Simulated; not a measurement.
# What DFT gives for ThS2

```
Th S
1.0
     0.00000    4.11172    4.11172
     4.11172    0.00000    4.11172
     4.11172    4.11172    0.00000
Th S
2 4
Direct
  0.00000 0.00000 0.00000
  0.25000 0.25000 0.25000
  0.62500 0.62500 0.62500
  0.12500 0.62500 0.62500
  0.62500 0.62500 0.12500
  0.62500 0.12500 0.62500
```

Method: PBE, no spin polarisation; PAW, plane waves to 420 eV, 7×7×7 Γ-centred mesh, fermi-dirac occupations (width 0.1 eV), atoms fixed.

Metal or insulator?

It is a metal, with about 9.1 states/eV a cell as the mean within 0.25 eV of the Fermi level, mostly Th d (41 %), S p (31 %) and Th f (20 %).

Are the atoms at rest?

The forces vanish by the symmetry of the sites.

Is the cell too large or too small?

The pressure is -7.7 GPa (compression positive), so with the atoms held at these fractions the cell would first shrink.

Give the Bader charges.

Bader charges in e: Th +1.39, S -0.70. In the mean Th gives up most and S takes most.

What do density and ELF say about some of the short contacts?

S–S at 2.91 Å: least valence density 0.20 e/Å³ and ELF 0.20 there. Th–S at 3.41 Å: least valence density 0.12 e/Å³ and ELF 0.12 there. Th–Th at 3.56 Å: least valence density 0.18 e/Å³ and ELF 0.34 there. Both are smooth PAW fields, read partly inside the augmentation spheres.

Is it stable against the elements?

-0.07 eV an atom against the elements' usual phases (free molecules for gases, crystals otherwise, with no correction for O₂ or N₂), so it is bound against them; other compounds may still compete. Relaxing would lower it.

Origin: a known structure type with other elements, at an estimated volume, so it need not be a known compound. Caveats: many states at the Fermi level without spin polarisation, so a magnetic state may lie lower.

Timing: the run behind this (6 atoms in its input) took 27 s of wall time on one thread (processor not recorded). The program was a development build.
